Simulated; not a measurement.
Elements on the sites of an ideal bcc lattice, at a guessed lattice constant:

```
Li Mg Al Cu
1.0
    -4.94600    4.94600   -1.64867
    -4.94600   -1.64867    4.94600
     1.64867    4.94600    4.94600
Li Mg Al Cu
5 5 5 5
Cartesian
  -6.5947 3.2973 3.2973
  -4.9460 1.6487 4.9460
  -3.2973 3.2973 6.5947
  -6.5947 6.5947 6.5947
  -4.9460 4.9460 8.2433
  0.0000 0.0000 0.0000
  -4.9460 1.6487 1.6487
  -3.2973 0.0000 3.2973
  -1.6487 4.9460 1.6487
  -4.9460 4.9460 4.9460
  -3.2973 3.2973 0.0000
  -1.6487 1.6487 1.6487
  -4.9460 4.9460 1.6487
  -3.2973 6.5947 3.2973
  -4.9460 8.2433 4.9460
  -3.2973 3.2973 3.2973
  -1.6487 1.6487 4.9460
  0.0000 3.2973 3.2973
  -8.2433 4.9460 4.9460
  -1.6487 4.9460 4.9460
```

Cell and atoms were relaxed without symmetry on coarser meshes and computed once more. Level of theory: DFT PBE, scalar-relativistic, plane waves, PAW.

Cutoff 420 eV; k points 5×5×5 on the computed 20-atom cell (Γ-centred); Gaussian smearing, width 0.10 eV; no spin polarisation.

The relaxation ran on 2×2×2 (shifted) and then 3×3×3 k points with a smearing of 0.1 eV, from sites shaken by 0.02 Å.

Task: What does the relaxation give?

Result: A volume of 16.86 Å³/atom and no gap on the mesh. It lies 0.08 eV/atom below the elements' standard states (static lattices, no corrections for gases). The atoms leave their sites by 0.68 Å (root mean square) and 1.35 Å at most, and the cell stretches by up to 14.4 % at fixed volume, so the lattice hasn't survived.

```
Li Mg Al Cu
1.0
    -4.56398    4.33443   -1.91689
    -4.42478   -1.53921    5.00010
     2.02490    4.81358    5.67334
Li Mg Al Cu
5 5 5 5
Cartesian
  -6.0427 2.9769 3.4251
  -4.1650 1.4712 4.9971
  -2.8326 2.9371 6.9006
  -5.7299 6.2920 6.9396
  -3.9050 4.3307 9.1235
  -4.5379 4.4866 -1.2499
  -2.8617 6.2132 6.9987
  -2.6618 0.0416 2.9986
  -1.4465 5.0533 2.0374
  -4.2138 4.5606 4.7284
  -2.5101 2.8660 0.4812
  -0.7074 2.3829 2.5453
  -4.2705 4.5392 1.7530
  -2.0887 6.4587 4.3302
  -4.6835 7.3938 4.6434
  -3.1215 2.7457 2.9927
  -1.4793 1.5112 4.9731
  -3.6280 7.1038 2.4455
  -7.2728 4.6334 5.0859
  -1.4589 4.0253 4.5935
```

The final mesh leaves forces up to 0.14 eV/Å and stresses up to 0.5 GPa: the relaxation ran on a coarser mesh, so the cell's shape, its bonds and its energy belong partly to that mesh.

Cost: 2 runs of about 3.4 core-minutes in all (earlier runs that led there not counted), on AMD EPYC 9R45 (Zen 5) (shared hosts).